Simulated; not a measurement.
Charge transition levels of C started on a Cd site in zincblende CdTe

Supercell of 64 atoms (a = 12.979 Å, b = 12.979 Å, c = 12.979 Å, α = 90.00°, β = 90.00°, γ = 90.00°), the single k point (¼, ¼, ¼) without its symmetry partners, the program with PAW and plane waves, without spin–orbit coupling. Each charge state was relaxed with PBEsol; other functionals are single points on PBEsol atoms; where several starts ran, each row takes the lowest. The valence top and gap of the host come from its small cell on a dense mesh, with the band extrema sought between the mesh points, lined up by the mean potential. Energies hold the monopole and alignment terms (assumed dielectric constant 10.2) and put the Fermi level at the host's valence top.

PBEsol (host gap 0.65 eV):

```csv
charge,energy less that of q = +2 (eV),moment (μB),nearest atoms to the placed atom or the middle of the vacant sites (Å)
+2,0.000,0 (no spin),"Te 2.27, Te 2.27, Te 2.27, Te 2.27"
0,-0.010,0 (no spin),"Te 2.38, Te 2.44, Te 2.44, Te 2.44"
```

Problem. Where do the PBEsol transition levels lie? A level (q/q′) is [E(q′) − E(q)]/(q − q′).

Solution. Among the charges computed, from the valence top: (+2/0) at 0.00 eV, below the gap, across charges that are missing here (it is a level only if those are never the lowest).

HSE06 (host gap 1.62 eV):

| charge | energy less that of q = +2 (eV) | moment (μB) | nearest atoms to the placed atom or the middle of the vacant sites (Å) |
| --- | --- | --- | --- |
| +2 | 0.000 | 0 (no spin) | Te 2.27, Te 2.27, Te 2.27, Te 2.27 |
| 0 | 0.941 | 0 (no spin) | Te 2.38, Te 2.44, Te 2.44, Te 2.44 |

Problem. Where do the HSE06 transition levels lie? A level (q/q′) is [E(q′) − E(q)]/(q − q′).

Solution. Among the charges computed, from the valence top: (+2/0) at 0.47 eV, across charges that are missing here (it is a level only if those are never the lowest).

A level within a few tenths of an eV of an edge may be shallow, or near the edge only because that functional's gap is too small. A cell of this size at one k point can't place a shallow carrier.

Spin–orbit coupling would shift the host's band edges by tenths of an eV or more.

A level outside the gap means that one of its two charge states isn't stable for a Fermi level in the gap, in this cell.

In HSE06 the +2/0 crossing lies in the lower part of the gap, at 0.47 eV, so of the two charge states computed the neutral one is lower over most of the gap. Carbon brings two more valence electrons than the cadmium it replaces, but these results give no support to its readily releasing both as a shallow double donor would. The likely reason is that the pair occupies a localised state, antibonding between C 2s and Te 5p, which carbon's deep 2s level and high electronegativity keep low in energy. The geometry fits this: filling the state lengthens all four listed C–Te distances, from 2.27 Å to 2.38–2.44 Å. Even the shorter contacts are stretched for C–Te bonds, as expected for a small atom on a large cation site. PBEsol puts the crossing at the valence edge, too close to settle its character; the hybrid probably raises it mainly by lowering the host's valence top. Whether carbon prefers this site to the tellurium site or an interstitial one remains open.

Wall times: PBEsol single point (6 runs, 2 to 64 atoms), 1.7 to 36 s each on 7 to 8 threads, plus one NVIDIA GB300 GPU for 5 of the runs; PBEsol relaxation (2 runs, 64 atoms), 7.9 to 9.1 s each on one NVIDIA GB200 GPU, with 8 threads; HSE06 single point (8 runs, 2 to 64 atoms), 9.1 s to 7.5 min each on 2 to 8 threads, plus one NVIDIA GB200 or GB300 GPU for 6 of the runs. They ran on 2 to 8 threads of Arm Neoverse V2 (where recorded), plus one NVIDIA GB200 or GB300 GPU for 13 of the runs. Launch command of the longest: `dft run in.yaml --threads 8 --pin off --max-ram 118750MiB --runs-dir r --events-out ev --progress --plain --backend cuda --devices 0,`. Each time covers all that its run computed. Some machines were shared, so the times are rough. The program was a development build.
